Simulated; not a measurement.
# FeNi2S4: one geometry, two states

An SCF can end in more than one state. Here FeNi2S4, a thin film with vacuum on both sides, is run from each state found earlier: which lies lowest, and what else changes?

All numbers below are computed with an electronic-structure code (DFT, PBE, with U_eff = 3.22 eV on Ni d, dipole correction along c and an applied field of -0.226 V/Å, plane waves, PAW).

## Step 1: The structure

Cell: a = 6.780 Å, b = 6.900 Å, c = 20.749 Å, α = 90.00°, β = 90.00°, γ = 87.52°. First neighbours, in Å of the first eight atoms: Fe1: 4 S at 2.16 to 2.36; Fe2: 2 S at 2.19 to 2.25; Ni3: 5 S at 2.15 to 2.46; Ni4: 5 S at 2.18 to 2.41; Ni5: 5 S at 2.17 to 2.48; Ni6: 5 S at 2.21 to 2.45; S7: 1 Fe at 2.28, 2 Ni at 2.38 to 2.42; S8: 3 Ni at 2.17 to 2.48, 1 Fe at 2.19.

The coordinates stand in the input below.

The states: A, Fe1 up, Fe2 up, Ni3 down, Ni4 down, Ni5 down, Ni6 down (collinear spin); B, Fe1 up, Fe2 up, Ni3 down, Ni4 up, Ni5 down, Ni6 down (collinear spin). Each run reads its own saved solution as saved_state.

## Step 2: Run from state A

The input, input.yaml:

```yaml
crystal:
  lattice:
    - [6.779855, 0.0, 0.0]
    - [0.299062, 6.893194, 0.0]
    - [0.0, 0.0, 20.74942178]
  atoms:
    - { symbol: Fe, position: [0.944561, 0.317194, 0.47065668], spin: 4.0 }
    - { symbol: Fe, position: [0.46426, 0.325887, 0.59035003], spin: 4.0 }
    - { symbol: Ni, position: [0.437617, 0.570433, 0.4197336], spin: -2.0 }
    - { symbol: Ni, position: [0.429791, 0.075991, 0.41537075], spin: -2.0 }
    - { symbol: Ni, position: [0.698091, 0.825511, 0.53112246], spin: -2.0 }
    - { symbol: Ni, position: [0.192063, 0.823465, 0.53578431], spin: -2.0 }
    - { symbol: S, position: [0.950213, 0.575845, 0.53889097] }
    - { symbol: S, position: [0.450232, 0.572811, 0.52413557] }
    - { symbol: S, position: [0.653217, 0.332895, 0.41391791] }
    - { symbol: S, position: [0.668932, 0.824895, 0.4270046] }
    - { symbol: S, position: [0.946799, 0.045325, 0.53979543] }
    - { symbol: S, position: [0.439711, 0.056215, 0.53059206] }
    - { symbol: S, position: [0.202489, 0.309474, 0.40964997] }
    - { symbol: S, position: [0.203696, 0.816752, 0.41759528] }
kpoints:
  mp_grid: { grid: [3, 3, 1], shift: [0.0, 0.0, 0.0] }
magnetization:
  spin_polarized: true
scf:
  occupations: { method: fermi_dirac }
  lower_state_search: "off"
  max_iter: 200
hamiltonian:
  pseudopotentials: { kind: paw }
  xc: pbe
  hubbard: { projectors: atomic, sites: [{ species: Ni, l: d, u_eff: 3.22 }] }
efield:
  axis: 3
  dipole_correction: true
  amplitude: -0.226
basis:
  ecutwfc: 420
  fft_grid_basis: typed
output:
  forces: true
  stress: true
  eigenvalues: true
  bader: true
  populations: true
  elf: true
  write_potential: true
  volumetric_format: npy
  dos:
    e_range: [-12, 8]
    de: 0.05
    projected: { site_lists: { Fe: [Fe], Ni: [Ni], S: [S] } }
    method: { smearing: { sigma: 0.1, scheme: gaussian } }
  write_potential_components: true
checkpoint:
  read: saved_state
```

The program printed (excerpt; [...] marks lines left out):

```text
Warning: checkpoint.read: basis.xc_grid differs: saved 1, current 2 (points along each axis for each point of the dense box; where the key is left out runs that use forces, runs that use the stress, dielectric runs by a finite field, finite-displacement phonons, runs of [...]
Warning: RAYON_NUM_THREADS=4 ignored (pool sized by the plan → 4); use --threads N
[...]
Pseudopotentials: kind: paw
Pseudopotential: Fe, paw, valence charge 16, recommended cutoff 420 eV (normal), Fe.paw
Pseudopotential: Ni, paw, valence charge 18, recommended cutoff 420 eV (normal), Ni.paw
Pseudopotential: S, paw, valence charge 6, recommended cutoff 420 eV (normal), S.paw
Functional definition: PBE
[...]
Crystal: 14 atoms, lattice volume = 969.721 Å³
Basis set: ecut = 420 eV, 18995 PW (Γ), exchange–correlation on 96×96×288 points (8 copies of the dense FFT grid, shifted against one another)
Bands: 101, of which v1, the nominal top of the filled ones, is band 76 counted from 1 (75 counted from 0)
Symmetry: 1 space group operations
k-points: 5 of 9 (time reversal used)
[...]
Starting moments: Σ|m| = 16 μB on 6 of 14 sites; this step starts from the density that it was given
[...]
SCF iter   1: F=—  HF=-39527.589585 eV  |F-HF|=—  |Δ(HF+E_count)|=         —  Δρ=9.33e-3 (↑9.33e-3 ↓4.04e-3)  dr2=6.71e-2  dr2_m=2.21e-1  M=2.915 μB ∫|m|=10.952 μB  β_m=1.00  ethr=4.56e-5  p=0.108 e·Å  D=2.02e-2 V/Å  ΔV_dip=-0.42 eV  dr2_dipole=1.29e-5  V_vac-E_F(+/−)=2.15/6.66 eV  [...]
spin-set hold released at iteration 11 (site moments contracting): the magnetisation degrees of freedom join the quasi-Newton model from the next iteration; the mixer history was flushed
[...]
WARN: The output density's exchange-correlation potential varies sharply where the density is thin. Do not read a vacuum level from v_tot or v_xc, or from such a field of the output density. On a cell that repeats whose density bears no net charge and no dipole along the vacuum's axis use [...]
  atom   4  Ni     0.41463096    -0.65637854     0.97902323
  atom   5  Ni     0.21685123    -0.31424464    -0.10925594
  atom   6  Ni     0.16553925    -0.57158364    -1.37222905
  atom   7  S     -0.06247299     0.40767593    -0.08291413
  atom   8  S     -0.11407241     0.71150090     2.19289573
[...]
--- Stress (GPa, compression-positive) ---
       -1.329789      -0.682373      -0.359618
       -0.682372      -1.965046       0.024284
       -0.359607       0.024277      -0.315197
  P = ⅓ Tr σ = -1.2033 GPa (-12.033 kbar)
--- Band table (eV; the first three rows and the last of 10) ---
[...]
Occupation matrices written to <dir>
--- Löwdin populations: 14 sites ---
  site symbol       q [e]    m [muB]
     0     Fe     15.1410     3.0051
     1     Fe     15.2836     3.1538
     2     Ni     17.3056    -0.6243
     3     Ni     17.2530    -0.8389
     4     Ni     17.3121    -0.8150
     5     Ni     17.2966    -0.9332
     6      S      6.5520     0.1171
     7      S      6.3665    -0.0138
     8      S      6.4205    -0.0022
     9      S      6.2706    -0.0983
    10      S      6.5254     0.0318
    11      S      6.4336    -0.0693
    12      S      6.3918     0.0643
    13      S      6.3448    -0.1134
  spilling = 0.007255 (of n_electrons = 152.000000)
--- Bader charges: 14 sites ---
  site symbol  charge [e]  shift [e]    m [muB]
     0     Fe      1.0074     0.0037     3.0717
     1     Fe      0.7759     0.0020     3.2052
     2     Ni      0.6189     0.0001    -0.6495
     3     Ni      0.6699     0.0012    -0.8611
     4     Ni      0.6122     0.0010    -0.8494
     5     Ni      0.6374     0.0019    -0.9632
     6      S     -0.6721     0.0020     0.1011
     7      S     -0.5705     0.0015    -0.0247
     8      S     -0.5419     0.0005    -0.0085
     9      S     -0.3429     0.0003    -0.0473
    10      S     -0.6478     0.0010     0.0349
    11      S     -0.6143     0.0020    -0.0685
    12      S     -0.5305     0.0010     0.0496
    13      S     -0.4014     0.0013    -0.0756
  estimated error of the sums over rays = 4.6e-4 e
```

Run time: 78 s. Hardware: 4 threads of an x86-64 CPU, shared host; peak memory 2.6 GiB.

## Step 3: What state A looks like

States per cell by energy window, from dos.tsv and pdos.tsv (Gaussian smearing of 0.1 eV; eV from the Fermi level):

| from | to | total | up | down | Fe d | Ni d | S p |
| --- | --- | --- | --- | --- | --- | --- | --- |
| -7.0 | -6.0 | 0.26 | 0.12 | 0.14 | 0.01 | 0.06 | 0.17 |
| -6.0 | -5.0 | 8.79 | 3.83 | 4.97 | 0.45 | 2.21 | 5.18 |
| -5.0 | -4.0 | 14.58 | 5.82 | 8.75 | 1.19 | 6.05 | 6.69 |
| -4.0 | -3.0 | 19.20 | 10.20 | 9.01 | 2.84 | 9.64 | 6.11 |
| -3.0 | -2.0 | 20.17 | 12.98 | 7.21 | 4.40 | 10.19 | 4.72 |
| -2.0 | -1.0 | 14.95 | 8.32 | 6.63 | 1.99 | 4.60 | 7.61 |
| -1.0 | 0.0 | 9.88 | 4.13 | 5.73 | 2.16 | 1.62 | 5.58 |
| 0.0 | 1.0 | 11.12 | 4.32 | 6.82 | 3.99 | 2.34 | 3.61 |
| 1.0 | 2.0 | 9.76 | 5.14 | 4.61 | 2.24 | 2.25 | 4.28 |
| 2.0 | 3.0 | 1.30 | 0.17 | 1.14 | 0.15 | 0.08 | 0.40 |
| 3.0 | 4.0 | 3.89 | 2.27 | 1.62 | 0.02 | 0.03 | 0.13 |
| 4.0 | 5.0 | 7.31 | 3.38 | 3.93 | 0.06 | 0.05 | 0.44 |

Gathered by element (positive charge: electrons given up): Löwdin charges also hold the electrons that the projection spills.

| element | atoms | Bader charge (e) | Bader volume (Å³) | Löwdin charge (e) | Bader moment, size (μB) |
| --- | --- | --- | --- | --- | --- |
| Fe | 2 | +0.78 to +1.01 | 13.5 to 24.9 | +0.72 to +0.86 | 3.07 to 3.21 |
| Ni | 4 | +0.61 to +0.67 | 13.1 to 14.3 | +0.69 to +0.75 | 0.65 to 0.96 |
| S | 8 | -0.67 to -0.34 | 22.2 to 29.6 | -0.55 to -0.27 | 0.01 to 0.10 |

Löwdin charges rest on a small set of atomic orbitals that misses 0.7 % of the electrons, so they need not add up to the cell's charge and can differ from Bader's even in sign.

Occupation eigenvalues of the Hubbard shells:

| atom | shell | spin | eigenvalues |
| --- | --- | --- | --- |
| Ni3 | d | up | 0.54 0.70 0.97 0.98 0.98 |
| Ni3 | d | down | 0.83 0.96 0.98 0.98 0.98 |
| Ni4 | d | up | 0.40 0.69 0.98 0.98 0.99 |
| Ni4 | d | down | 0.86 0.98 0.99 0.99 0.99 |
| Ni5 | d | up | 0.55 0.58 0.98 0.98 0.98 |
| Ni5 | d | down | 0.93 0.94 0.98 0.98 0.98 |
| Ni6 | d | up | 0.48 0.58 0.98 0.98 0.98 |
| Ni6 | d | down | 0.92 0.98 0.98 0.99 0.99 |

The main site moments: Fe1 up, Fe2 up, Ni3 down, Ni4 down, Ni5 down, Ni6 down.

## Step 4: Run from state B

Changes to input.yaml since step 2:

```diff
@@ -8,6 +8,6 @@
     - { symbol: Fe, position: [0.46426, 0.325887, 0.59035003], spin: 4.0 }
-    - { symbol: Ni, position: [0.437617, 0.570433, 0.4197336], spin: -2.0 }
-    - { symbol: Ni, position: [0.429791, 0.075991, 0.41537075], spin: -2.0 }
-    - { symbol: Ni, position: [0.698091, 0.825511, 0.53112246], spin: -2.0 }
-    - { symbol: Ni, position: [0.192063, 0.823465, 0.53578431], spin: -2.0 }
+    - { symbol: Ni, position: [0.437617, 0.570433, 0.4197336], spin: 2.0 }
+    - { symbol: Ni, position: [0.429791, 0.075991, 0.41537075], spin: 2.0 }
+    - { symbol: Ni, position: [0.698091, 0.825511, 0.53112246], spin: 2.0 }
+    - { symbol: Ni, position: [0.192063, 0.823465, 0.53578431], spin: 2.0 }
     - { symbol: S, position: [0.950213, 0.575845, 0.53889097] }
```

The program printed (excerpt; [...] marks lines left out):

```text
Warning: checkpoint.read: basis.xc_grid differs: saved 1, current 2 (points along each axis for each point of the dense box; where the key is left out runs that use forces, runs that use the stress, dielectric runs by a finite field, finite-displacement phonons, runs of [...]
Warning: RAYON_NUM_THREADS=4 ignored (pool sized by the plan → 4); use --threads N
[...]
[... 5 set-up lines as earlier in the session ...]
[...]
Crystal: 14 atoms, lattice volume = 969.721 Å³
Basis set: ecut = 420 eV, 18995 PW (Γ), exchange–correlation on 96×96×288 points (8 copies of the dense FFT grid, shifted against one another)
Bands: 101, of which v1, the nominal top of the filled ones, is band 76 counted from 1 (75 counted from 0)
[... 1 set-up line as earlier in the session ...]
k-points: 5 of 9 (time reversal used)
[...]
Starting moments: Σ|m| = 16 μB on 6 of 14 sites; this step starts from the density that it was given
[...]
WARN: The output density's exchange-correlation potential varies sharply where the density is thin. Do not read a vacuum level from v_tot or v_xc, or from such a field of the output density. On a cell that repeats whose density bears no net charge and no dipole along the vacuum's axis use [...]
--- Löwdin populations: 14 sites ---
  site symbol       q [e]    m [muB]
     0     Fe     15.1380     3.0021
     1     Fe     15.2876     3.2112
     2     Ni     17.3170    -0.5439
     3     Ni     17.2903     0.6707
     4     Ni     17.3127    -0.8158
     5     Ni     17.3009    -0.9152
     6      S      6.5464     0.1127
     7      S      6.3560     0.0149
     8      S      6.4092     0.0126
     9      S      6.2623    -0.1416
    10      S      6.5226     0.0461
    11      S      6.4393     0.2002
    12      S      6.3797     0.1046
    13      S      6.3299    -0.1291
  spilling = 0.007292 (of n_electrons = 152.000000)
--- Bader charges: 14 sites ---
  site symbol  charge [e]  shift [e]    m [muB]
     0     Fe      1.0090     0.0037     3.0702
     1     Fe      0.7653     0.0020     3.2824
     2     Ni      0.6096     0.0001    -0.5579
     3     Ni      0.6418     0.0012     0.7088
     4     Ni      0.6109     0.0010    -0.8456
     5     Ni      0.6323     0.0019    -0.9380
     6      S     -0.6671     0.0020     0.0977
     7      S     -0.5605     0.0016    -0.0060
     8      S     -0.5353     0.0005     0.0012
     9      S     -0.3369     0.0003    -0.0944
    10      S     -0.6454     0.0010     0.0497
    11      S     -0.6099     0.0021     0.1475
    12      S     -0.5228     0.0010     0.0796
    13      S     -0.3910     0.0013    -0.0980
  estimated error of the sums over rays = 4.7e-4 e
```

Wall time 75 s (4 threads of an x86-64 CPU, shared host); peak memory 2.5 GiB.

## Step 5: State B: levels and charges

Counts of states in windows (eV from the Fermi level; Gaussian smearing of 0.1 eV), total and projected:

| from | to | total | up | down | Fe d | Ni d | S p |
| --- | --- | --- | --- | --- | --- | --- | --- |
| -7.0 | -6.0 | 0.24 | 0.13 | 0.11 | 0.01 | 0.05 | 0.15 |
| -6.0 | -5.0 | 8.41 | 4.08 | 4.33 | 0.46 | 1.92 | 5.07 |
| -5.0 | -4.0 | 14.77 | 6.85 | 7.93 | 1.16 | 6.00 | 6.97 |
| -4.0 | -3.0 | 18.02 | 9.83 | 8.15 | 2.91 | 8.56 | 5.94 |
| -3.0 | -2.0 | 21.50 | 13.08 | 8.44 | 4.43 | 11.37 | 4.84 |
| -2.0 | -1.0 | 14.72 | 7.76 | 6.95 | 1.89 | 4.67 | 7.42 |
| -1.0 | 0.0 | 10.00 | 4.67 | 5.32 | 2.06 | 1.84 | 5.54 |
| 0.0 | 1.0 | 11.84 | 4.03 | 7.82 | 4.20 | 2.56 | 3.97 |
| 1.0 | 2.0 | 9.07 | 4.51 | 4.55 | 2.12 | 1.96 | 3.98 |
| 2.0 | 3.0 | 1.47 | 0.04 | 1.42 | 0.19 | 0.12 | 0.49 |
| 3.0 | 4.0 | 3.60 | 2.21 | 1.38 | 0.02 | 0.03 | 0.13 |
| 4.0 | 5.0 | 6.83 | 3.36 | 3.47 | 0.05 | 0.05 | 0.43 |

By element, from the tables in the log (a charge is positive for electrons lost): Löwdin charges also hold the electrons that the projection spills.

| element | atoms | Bader charge (e) | Bader volume (Å³) | Löwdin charge (e) | Bader moment, size (μB) |
| --- | --- | --- | --- | --- | --- |
| Fe | 2 | +0.77 to +1.01 | 13.5 to 25.2 | +0.71 to +0.86 | 3.07 to 3.28 |
| Ni | 4 | +0.61 to +0.64 | 13.1 to 14.4 | +0.68 to +0.71 | 0.56 to 0.94 |
| S | 8 | -0.67 to -0.34 | 22.2 to 29.5 | -0.55 to -0.26 | 0.00 to 0.15 |

The Löwdin projection spills 0.7 % of the electrons and depends on the orbitals chosen; where it disagrees with Bader's partition, neither is an observable.

Occupation eigenvalues of the Hubbard shells:

| atom | shell | spin | eigenvalues |
| --- | --- | --- | --- |
| Ni3 | d | up | 0.58 0.70 0.97 0.98 0.98 |
| Ni3 | d | down | 0.82 0.95 0.98 0.98 0.98 |
| Ni4 | d | up | 0.80 0.98 0.98 0.99 0.99 |
| Ni4 | d | down | 0.50 0.70 0.98 0.98 0.99 |
| Ni5 | d | up | 0.56 0.58 0.98 0.98 0.98 |
| Ni5 | d | down | 0.92 0.95 0.98 0.98 0.98 |
| Ni6 | d | up | 0.48 0.58 0.98 0.98 0.98 |
| Ni6 | d | down | 0.92 0.97 0.98 0.99 0.99 |

The main site moments: Fe1 up, Fe2 up, Ni3 down, Ni4 up, Ni5 down, Ni6 down.

## Step 6: Comparison

| state | free energy (meV/atom) | largest site moment (μB) | size of the net moment (μB/cell) | gap (eV) | pressure (GPa) | largest force (eV/Å) | SCF cycles |
| --- | --- | --- | --- | --- | --- | --- | --- |
| A | 0.0 | 2.84 | 2.91 | metal | -1.2 | 2.31 | 31 |
| B | 1.0 | 2.84 | 4.90 | metal | -1.3 | 2.25 | 29 |

State A lies lowest, 1.0 meV per atom under state B. The atoms are far from rest (forces to 2.3 eV/Å), so order and character hold for this geometry alone. Every run converged, so convergence alone does not show that a state is the lowest.

Keep in mind: the exchange-correlation potential is rough where the density is thin; the k mesh is coarse for a cell without a gap; stress is the mean over slab and vacuum.
